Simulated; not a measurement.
# Ta-181 nuclear quadrupole resonance in Ta₂C

Cell: an entry of the Crystallography Open Database (COD), ions relaxed with PBE at fixed cell.

```
Ta C
1.0
     3.10590    0.00000    0.00000
    -1.55295    2.68979    0.00000
     0.00000    0.00000    4.94640
Ta C
2 1
Direct
  0.33333 0.66667 0.25352
  0.66667 0.33333 0.74648
  0.00000 0.00000 0.00000
```

Sites (sets of like atoms) are named by element and the number of their first atom in this list.

Level of theory: DFT, PBEsol, plane waves and PAW, scalar-relativistic, 420 eV cutoff, Γ-centred 17×17×10 k-points, Fermi–Dirac smearing 0.05 eV.

Ta-181: I = 7/2, Q = 3170 mb (year-2017 value). Static lattice, zero field.

(1) Predict the zero-field Ta-181 lines of each site.

Answers

(1) For I = 7/2 and η = 0 the lines are |C_Q|/14 times 1, 2 and 3; η shifts the lowest up most.

| site | atoms | V_zz (10²¹ V/m²) | C_Q (MHz) | η | line frequencies (MHz) |
| --- | --- | --- | --- | --- | --- |
| Ta | 1, 2 | -8.36 | -641 | 0.00 | 45.8, 91.5, 137.3 |

An axis of threefold or higher order runs through Ta, so V_zz lies along it and η is zero.

With no gap above 0.1 eV, as in a metal, the gradients can converge slowly in k. Without spin–orbit coupling the gradients at and beside Ta can be off by some per cent, at some sites by more.

The run took 16 s of wall time (16 s of CPU time) and 0.57 GiB at its peak, on 1 thread of Intel Xeon Platinum 8259CL CPU @ 2.50GHz (Skylake/Cascade Lake) (x86_64; 16 cores open to the job, memory cap 3.0 GiB, no GPU), a shared host with a load of 0.7 a core.
